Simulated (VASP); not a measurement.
**Input and output of a VASP LDA single-point calculation on ZnSiP2 (II-IV-V2 ordering on zincblende lattice)**

INCAR

```
GGA = CA
LREAL = .FALSE.
NSW = 0
PREC = Accurate
LWAVE = .FALSE.
NELM = 120
SIGMA = 0.02
ISMEAR = -1
ENCUT = 520
ISIF = 2
NBANDS = 21
EDIFF = 1E-7
LASPH = .TRUE.
IBRION = -1
LELF = .TRUE.
LCHARG = .TRUE.
```

KPOINTS

```
KPOINTS created by Atomic Simulation Environment
0
Gamma
8 8 8
0 0 0
```

KPOINTS_OPT

```
special points
9
Reciprocal
0.0000000000 0.0000000000 0.0000000000 1
0.5000000000 0.0000000000 0.0000000000 1
0.5000000000 0.1876091279 -0.1876091279 1
0.8123908721 0.5000000000 0.1876091279 1
0.5000000000 0.5000000000 0.5000000000 1
0.3438045639 0.0000000000 -0.3438045639 1
0.6561954361 0.3438045639 0.0000000000 1
0.5000000000 0.5000000000 0.0000000000 1
0.6561954361 0.6561954361 0.1876091279 1
```

POSCAR

```
Zn Si P
 1.0000000000000000
     1.8924948546704652    1.0926324137839756    6.1647375283112993
    -1.8924948546704652    1.0926324137839756    6.1647375283112993
    -0.0000000000000000   -2.1852648275679503    6.1647375283112993
 Zn  Si  P
   1   1   2
Cartesian
  1.8924948546704652  1.0926324137839758  6.2891762798936179
 -0.0000000000000000  0.0000000000000003  9.1064603811786693
  0.0000000000000000  0.0000000000000002  6.9412475769968358
  0.0000000000000001  0.0000000000000005 16.1927253120270755
```

VASP ran with the recommended LDA PAW datasets (26 valence electrons in the cell).

Command

```
mpirun -np 1 vasp_std
```

From OUTCAR

```
k-points           NKPTS =     65   k-points in BZ     NKDIM =     65   number of bands    NBANDS=     21

   NELECT =      26.0000    total number of electrons

   dimension x,y,z NGX =    50 NGY =   50 NGZ =   50
   dimension x,y,z NGXF=   100 NGYF=  100 NGZF=  100

  energy-cutoff  :      520.00
  volume of cell :       76.48
      direct lattice vectors                 reciprocal lattice vectors
     1.892494855  1.092632414  6.164737528     0.264201511  0.152536813  0.054070969
    -1.892494855  1.092632414  6.164737528    -0.264201511  0.152536813  0.054070969
     0.000000000 -2.185264828  6.164737528     0.000000000 -0.305073627  0.054070969

 k-points in reciprocal lattice and weights: KPOINTS created by Atomic Simulation Env
   0.00000000  0.00000000  0.00000000       0.002
   0.12500000  0.00000000  0.00000000       0.012
   0.25000000  0.00000000  0.00000000       0.012
   0.37500000  0.00000000  0.00000000       0.012
   0.50000000  0.00000000  0.00000000       0.006
   0.12500000  0.12500000  0.00000000       0.012
   0.25000000  0.12500000  0.00000000       0.023
   0.37500000  0.12500000  0.00000000       0.023
   ...

 E-fermi :   5.0319

 k-point     1 :       0.0000    0.0000    0.0000
  band No.  band energies     occupation
      1      -8.6191      2.00000
      2      -6.1510      2.00000
      3      -2.4769      2.00000
      4      -2.4295      2.00000
      5      -2.4295      2.00000
      6      -2.1448      2.00000
      7      -2.0689      2.00000
      8      -2.0689      2.00000
      9       2.4423      2.00000
     10       2.4423      2.00000
     11       4.1958      2.00000
     12       5.0667      0.29912
     13       5.2189      0.00017
     14       5.2189      0.00017
     15       7.0672      0.00000
     16       7.0672      0.00000
     17       7.7416      0.00000
     18       8.5704      0.00000
     19       9.9573      0.00000
     20       9.9573      0.00000
     21      12.2774      0.00000

 k-point     2 :       0.1250    0.0000    0.0000
  band No.  band energies     occupation
      1      -8.4466      2.00000
      2      -6.0547      2.00000
      3      -2.4577      2.00000
      4      -2.4041      2.00000
      5      -2.4025      2.00000
      6      -2.1191      2.00000
      7      -2.0697      2.00000
      8      -2.0129      2.00000
      9       1.2802      2.00000
     10       2.1831      2.00000
     11       3.7635      2.00000
     12       4.2803      2.00000
     13       4.8688      1.99943
     14       5.9313      0.00000
     15       7.1618      0.00000
     16       7.5951      0.00000
     17       8.1398      0.00000
     18       9.0636      0.00000
     19       9.9157      0.00000
     20      10.4750      0.00000
     21      12.5407      0.00000

 k-point     3 :       0.2500    0.0000    0.0000
  band No.  band energies     occupation
      1      -7.9470      2.00000
      2      -5.8315      2.00000
      3      -2.5037      2.00000
      4      -2.3403      2.00000
      5      -2.3026      2.00000
      6      -2.1665      2.00000
      7      -2.0655      2.00000
      8      -1.8499      2.00000
      9      -0.0823      2.00000
     10       1.6971      2.00000
     11       2.2329      2.00000
     12       3.2260      2.00000
     13       4.1942      2.00000
     14       5.8337      0.00000
     15       8.2070      0.00000
     16       8.7349      0.00000
     17       8.8073      0.00000
     18       9.1977      0.00000
     19      10.4688      0.00000
     20      11.5598      0.00000
     21      11.8813      0.00000

 k-point     4 :       0.3750    0.0000    0.0000
  band No.  band energies     occupation
      1      -7.1991      2.00000
      2      -5.7287      2.00000
      3      -2.9214      2.00000
      4      -2.3630      2.00000
      5      -2.2883      2.00000
      6      -2.1300      2.00000
      7      -2.0459      2.00000
      8      -1.7689      2.00000
      9      -0.1298      2.00000
     10       0.7727      2.00000
     11       1.3236      2.00000
     12       2.1141      2.00000
     13       3.6502      2.00000
     14       5.4850      0.00000
     15       8.3448      0.00000
     16       8.6966      0.00000
     17       9.6031      0.00000
     18      10.0362      0.00000
     19      10.6747      0.00000
     20      12.0714      0.00000
     21      12.4326      0.00000

 k-point     5 :       0.5000    0.0000    0.0000
  band No.  band energies     occupation
      1      -6.6077      2.00000
      2      -5.9383      2.00000
      3      -3.2955      2.00000
      4      -2.3851      2.00000
      5      -2.2720      2.00000
      6      -2.0988      2.00000
      7      -2.0309      2.00000
      8      -1.5189      2.00000
      9      -0.2548      2.00000
     10       0.8255      2.00000
     11       1.1735      2.00000
     12       1.1901      2.00000
     13       3.4477      2.00000
     14       5.3386      0.00000
     15       8.3870      0.00000
     16       8.5212      0.00000
     17       9.8440      0.00000
     18      10.2163      0.00000
     19      10.8094      0.00000
     20      11.3499      0.00000
     21      12.5982      0.00000

 k-point     6 :       0.1250    0.1250    0.0000
  band No.  band energies     occupation
      1      -8.4374      2.00000
      2      -6.0852      2.00000
      3      -2.4843      2.00000
      4      -2.4261      2.00000
      5      -2.4022      2.00000
      6      -2.0898      2.00000
      7      -2.0688      2.00000
      8      -1.9327      2.00000
      9       1.3030      2.00000
     10       2.1479      2.00000
     11       3.5742      2.00000
     12       4.3547      2.00000
     13       5.0055      1.57871
     14       5.8466      0.00000
     15       7.2700      0.00000
     16       7.4702      0.00000
     17       8.1192      0.00000
     18       9.1251      0.00000
     19      10.0973      0.00000
     20      10.4047      0.00000
     21      12.1545      0.00000

 k-point     7 :       0.2500    0.1250    0.0000
  band No.  band energies     occupation
      1      -8.0928      2.00000
      2      -5.9421      2.00000
      3      -2.4947      2.00000
      4      -2.4061      2.00000
      5      -2.3458      2.00000
      6      -2.1106      2.00000
      7      -2.0697      2.00000
      8      -1.7375      2.00000
      9       0.3103      2.00000
     10       1.4910      2.00000
     11       2.7115      2.00000
     12       3.5519      2.00000
     13       4.3606      2.00000
     14       6.6217      0.00000
     15       7.0611      0.00000
     16       8.3377      0.00000
     17       8.6661      0.00000
     18       9.8505      0.00000
     19      10.1458      0.00000
     20      11.0932      0.00000
     21      11.4584      0.00000

 k-point     8 :       0.3750    0.1250    0.0000
  band No.  band energies     occupation
      1      -7.4548      2.00000
      2      -5.7614      2.00000
      3      -2.6807      2.00000
      4      -2.3192      2.00000
      5      -2.2769      2.00000
      6      -2.1910      2.00000
      7      -2.0495      2.00000
      8      -1.7929      2.00000
      9      -0.0810      2.00000
     10       0.6949      2.00000
     11       1.6508      2.00000
     12       2.4466      2.00000
     13       3.5895      2.00000
     14       6.5208      0.00000
     15       8.0628      0.00000
     16       8.5482      0.00000
     17       9.3516      0.00000
     18       9.7893      0.00000
     19      10.2228      0.00000
     20      11.4922      0.00000
     21      12.3675      0.00000

 k-point     9 :       0.5000    0.1250    0.0000
  band No.  band energies     occupation
      1      -6.6867      2.00000
      2      -5.8430      2.00000
      3      -3.1912      2.00000
      4      -2.3422      2.00000
      5      -2.2712      2.00000
      6      -2.1287      2.00000
      7      -2.0497      2.00000
      8      -1.6169      2.00000
      9      -0.1067      2.00000
     10       0.2752      2.00000
     11       1.0923      2.00000
     12       1.6206      2.00000
     13       3.0524      2.00000
     14       6.3208      0.00000
     15       8.2098      0.00000
     16       8.8246      0.00000
     17       9.3249      0.00000
     18       9.9128      0.00000
     19      11.0878      0.00000
     20      11.4985      0.00000
     21      12.4082      0.00000

 ...

  Total       -1.4222356     -1.4222356     -1.2292444      0.0000000     -0.0000000      0.0000000
  in kB      -29.7925371    -29.7925371    -25.7498197      0.0000000     -0.0000000      0.0000000
  external PRESSURE =     -28.4449646 kB  Pullay stress =       0.0000000 kB

 POSITION                                       TOTAL-FORCE (eV/Angst)
 -----------------------------------------------------------------------------------
      0.00000      0.00000      0.12444         0.000000     -0.000000     -0.014535
      0.00000      0.00000      9.10646         0.000000      0.000000      0.144288
      0.00000      0.00000      6.94125         0.000000     -0.000000     -0.227676
      0.00000      0.00000     16.19273         0.000000      0.000000      0.097924
 -----------------------------------------------------------------------------------
    total drift:                                0.000000      0.000000      0.000154

  FREE ENERGIE OF THE ION-ELECTRON SYSTEM (eV)
  ---------------------------------------------------
  free  energy   TOTEN  =       -20.6865368945 eV

  energy  without entropy=      -20.6850199674  energy(sigma->0) =      -20.68577843
```

| Quantity | Value |
| --- | --- |
| gap between bands v and c | -0.36 eV (bands overlap: a metal) |
| least direct gap | 0.00 eV |
| pressure | -2.8 GPa |
| largest force | 0.23 eV/Å |

Band v is the last that the valence electrons fill when counted band by band, and c is the next.

The run took about 4.1 min on one core of a shared host (Intel Xeon Platinum 8488C) and held 0.37 GiB at most.
